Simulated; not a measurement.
Two free-standing sheets computed with an electronic-structure code: MoSe2 (2H monolayer, relaxed with r2SCAN, a = 3.319 Å); WSe2 (2H monolayer, relaxed with r2SCAN, a = 3.314 Å). These are one-electron levels of isolated sheets against the vacuum level; interface dipoles and quasiparticle corrections are left out. The values are computed, non-magnetic, and not measurements.

```csv
level,MoSe2 valence top (eV),MoSe2 conduction bottom (eV),WSe2 valence top (eV),WSe2 conduction bottom (eV)
PBE,-5.35,-3.92,-5.12,-3.59
r2SCAN,-5.57,-4.04,-5.33,-3.68
HSE06,-5.75,-3.88,-5.50,-3.51
HSE06+SOC,-5.61,-3.90,-5.18,-3.53
PBE0,-6.09,-3.56,-5.83,-3.19
```

**Work out the band offsets of the pair with HSE06+SOC.** Valence offset: -5.18 − (-5.61) = 0.43 eV, with WSe2 on top. Conduction offset: |-3.90 − (-3.53)| = 0.37 eV, with MoSe2 lower.

**Which type of alignment is that, and where do carriers collect?** Type II: holes collect in WSe2 and electrons in MoSe2, across an interlayer gap of -3.90 − (-5.18) = 1.28 eV. All levels in the table give this type.

**What is the lattice mismatch?** (3.314 − 3.319)/3.319 = -0.2 %, small enough for a commensurate stack with little strain.

**Do the edges of MoSe2 straddle the water redox levels at pH 0, −4.44 and −5.67 eV?** The conduction bottom, -3.90 eV, lies 0.54 eV above H⁺/H₂, and the valence top, -5.61 eV, 0.06 eV above O₂/H₂O: too close to call, since an edge lies within 0.15 eV of a redox level.

Only the levels marked +SOC include spin-orbit coupling.

The meshes of the hybrids are coarse, so their gaps aren't converged to the digits shown.

Cost: 14 timed runs behind this (inputs of 3 atoms) took 10 to 80 s of wall time each (median 35 s), on 2 threads of AMD EPYC 7R13 (Zen 3), plus one NVIDIA H100 GPU for 10 of the runs. For example: PBE band structure (2 runs), 10 to 11 s each on 2 threads; PBE0 single point (2 runs), 44 to 47 s each on one NVIDIA H100 GPU, with 2 threads. The times give a sense of scale, and aren't a controlled comparison. The hosts were shared, so the times are rough. The program was a development build.
